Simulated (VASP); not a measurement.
YN (distorted rocksalt): one PBE single-point calculation in two programs

```
Y N
1.0
    -0.00890    2.58930    2.51680
     2.51290    0.08100    2.42700
     2.52200    2.50860    0.07190
Y N
1 1
Direct
  0.07900 0.01250 0.87060
  0.41690 0.52270 0.51630
```

The two codes use different PAW datasets and cutoffs. VASP's cell holds 16 valence electrons and the unnamed code's 16. The unnamed code's stress includes a Pulay correction; VASP's doesn't.

Cutoffs: 520 eV in VASP, 420 eV in the unnamed code. k meshes: 8×8×8 and 8×8×8.

```csv
,VASP,unnamed code
gap between bands v and c on the k mesh,2.24 eV,2.24 eV
least direct gap on the k mesh,2.34 eV,2.34 eV
pressure,7.3 GPa,7.4 GPa
largest force,2.53 eV/Å,2.53 eV/Å
```

Forces (eV/Å), VASP:

| atom | Fx | Fy | Fz |
| --- | --- | --- | --- |
| Y | 1.381 | -0.029 | -2.122 |
| N | -1.381 | 0.029 | 2.122 |

unnamed code:

```tsv
atom	Fx	Fy	Fz
Y	1.382	-0.030	-2.114
N	-1.382	0.030	2.114
```

Time and hardware: the PBE single point behind this (2 atoms in its input) took 1.8 min on one MPI rank of Intel Xeon Platinum 8488C. Command: `mpirun -np 1 vasp_std`. The host was shared with other jobs, which can slow a run.
